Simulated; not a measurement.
The elements of this relaxed trial crystal are hidden behind letters.

```
lattice vectors (Å)
   3.2812    0.0000    0.0000
   0.0000    3.2812    0.0000
   0.0000    0.0000    4.5496
fractional positions
X 0.0000 0.0000 0.0000
Z 0.5000 0.5000 0.5000
Q 0.5000 0.0000 0.2461
Q 0.0000 0.5000 0.7539
```

Theory: DFT PBE, scalar-relativistic, plane waves, PAW. Cutoff 420 eV, Γ-centred 8×8×6 mesh (4-atom cell), Gaussian smearing of 0.02 eV, no spin polarisation.

| Property | Result |
| --- | --- |
| Space group | P-4m2 (No. 115) |
| Conventional cell | a = 3.281 Å, c = 4.550 Å |
| Volume per atom | 12.25 Å³ |
| Density | 4.13 g/cm³ |
| Energy over the elements | −2.013 eV/atom |
| Gap on the 8×8×6 mesh of the 4-atom cell | 1.90 eV |

Energies are uncorrected and count from the elements' standard states at the same level.

Q: X is an s-block element of period 3, Z is a d-block element of period 4 and Q is a p-block element of period 2. Which elements are they?

A: X = Mg, Z = Zn, Q = O, so the formula is MgZnO2. Density times volume gives a mean mass of 4.13 × 12.25/1.6605 = 30.5 u per atom, and this set has 30.4 u. Mg is surrounded by 4 O at 1.99 Å; Zn is surrounded by 4 O at 2.01 Å; O has 2 Mg at 1.99 Å and 2 Zn at 2.01 Å. Other sets within the hints have nearly the same mass, so mass alone doesn't settle it; this one was computed.

Kohn–Sham gaps at this level usually fall short of measured ones. Symmetry constrained the relaxation, so the result can be a saddle point.

Wall-clock times with 4 atoms in the input, where recorded: PBE single point, 2.9 s; PBE cell relaxation, 70 s. They ran on one thread of Intel Xeon at 2.7 GHz. Launch command: `dft run input.yaml --threads 1 --pin off --max-ram 2560MiB --backend cpu --events-out ev --progress --plain --runs-dir out`. The times give a sense of scale, and aren't a controlled comparison. The hosts were shared, so the times are rough. The program was a development build.
